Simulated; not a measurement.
In ZnO (zinc blende type) the Zn atom of the primitive cell, with all its periodic images, is moved by 0.06 Å along [111].

```xyz
2
Lattice="0.0000 2.3100 2.3100 2.3100 0.0000 2.3100 2.3100 2.3100 0.0000" Properties=species:S:1:pos:R:3 pbc="T T T"
Zn    0.0346    0.0346    0.0346
O     1.1550    1.1550    1.1550
```

The calculation used HSE06, plane waves, PAW datasets (generated soft set 1).

Cutoff 420 eV; exchange singularity: regularized; k-mesh 4×4×4 Γ-centred; Fermi–Dirac smearing of 0.05 eV; no spin polarisation.

(1) What force results?

Results:

(1) The force on it along the displacement is -0.4498 eV/Å, a force constant of 7.50 eV/Å². The cell stands under a pressure of -4.0 GPa, which shifts the constant from its value at the relaxed volume. A one-sided step along [111] also holds the cubic anharmonicity.

```tsv
atom	Fx (eV/Å)	Fy (eV/Å)	Fz (eV/Å)
Zn1	-0.2597	-0.2597	-0.2597
O2	0.2597	0.2597	0.2597
```

The k-mesh is coarse, so these values belong to this mesh and can lie far from the converged ones. This cubic structure is a model: it isn't the usual form of the substance at ambient conditions, and such phases are metastable or hypothetical.
